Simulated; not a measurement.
## Fe, A15: geometry optimisation

Method: DFT, BLYP, plane waves (420 eV) with PAW, scalar-relativistic. (PAW data from PBE, frozen cores regenerated.)

k-point mesh 6×6×6, Fermi-Dirac smearing 0.05 eV, starting moments 2.50 ×8 μB. Cell and atoms relax.

Starting structure:

```yaml
crystal:
  lattice:
    - [4.5502851155, 0.0, 0.0]
    - [0.0, 4.5502851155, 0.0]
    - [0.0, 0.0, 4.5502851155]
  atoms:
    - { symbol: Fe, position: [0.0, 0.0, 0.0], spin: 2.5 }
    - { symbol: Fe, position: [0.5, 0.5, 0.5], spin: 2.5 }
    - { symbol: Fe, position: [0.25, 0.0, 0.5], spin: 2.5 }
    - { symbol: Fe, position: [0.75, 0.0, 0.5], spin: 2.5 }
    - { symbol: Fe, position: [0.5, 0.25, 0.0], spin: 2.5 }
    - { symbol: Fe, position: [0.5, 0.75, 0.0], spin: 2.5 }
    - { symbol: Fe, position: [0.0, 0.5, 0.25], spin: 2.5 }
    - { symbol: Fe, position: [0.0, 0.5, 0.75], spin: 2.5 }
hamiltonian:
  xc: blyp
  pseudopotentials:
    kind: paw
    paw:
      Fe: "pseudopotentials/Fe.paw"
basis:
  ecutwfc: 420
  fft_grid_basis: typed
kpoints:
  mp_grid: { grid: [6, 6, 6], shift: [0, 0, 0] }
magnetization:
  spin_polarized: true
scf:
  occupations: { method: fermi_dirac, width: 0.05 }
relax:
  max_steps: 60
  f_tol: 0.01
  cell: {}
```

Question: What cell does the relaxation end in?

Answer: Pm-3n (spin ignored) with a = 4.589 Å; 12.08 Å³ per atom against 11.78 at the start (2.6 %).

Question: How much energy does the relaxation gain?

Answer: 3.2 meV per atom.

Path of the relaxation (the plane waves are chosen anew near the end, which can shift the energy a little):

```json
{"step": "0", "E − E(final) (meV/atom)": "3.18", "V (Å³/atom)": "11.777", "P (GPa)": "3.61", "max force (eV/Å)": "0.000"}
{"step": "1", "E − E(final) (meV/atom)": "0.87", "V (Å³/atom)": "11.926", "P (GPa)": "1.63", "max force (eV/Å)": "0.000"}
{"step": "2", "E − E(final) (meV/atom)": "0.25", "V (Å³/atom)": "12.053", "P (GPa)": "0.22", "max force (eV/Å)": "0.000"}
{"step": "3", "E − E(final) (meV/atom)": "0.25", "V (Å³/atom)": "12.073", "P (GPa)": "0.02", "max force (eV/Å)": "0.000"}
{"step": "4", "E − E(final) (meV/atom)": "0.00", "V (Å³/atom)": "12.073", "P (GPa)": "0.07", "max force (eV/Å)": "0.000"}
{"step": "5", "E − E(final) (meV/atom)": "0.00", "V (Å³/atom)": "12.080", "P (GPa)": "0.00", "max force (eV/Å)": "0.000"}
{"step": "6", "E − E(final) (meV/atom)": "0.00", "V (Å³/atom)": "12.080", "P (GPa)": "0.00", "max force (eV/Å)": "0.000"}
```

Question: Which magnetic state does it end in?

Answer: ferromagnetic, net 2.24 μB per atom; moments 2.28 ×6, 2.26 ×2 μB.

Run time: the BLYP relaxation behind this (8 atoms in its input) took 54 s (wall time) on 4 threads of Arm Neoverse V1, with a peak memory of 0.66 GiB. The command was `dft run input.yaml --threads 4 --pin off --max-ram 8192MiB --backend cpu --events-out ev --progress --plain --runs-dir out`. The host was shared, and the program was a development build.
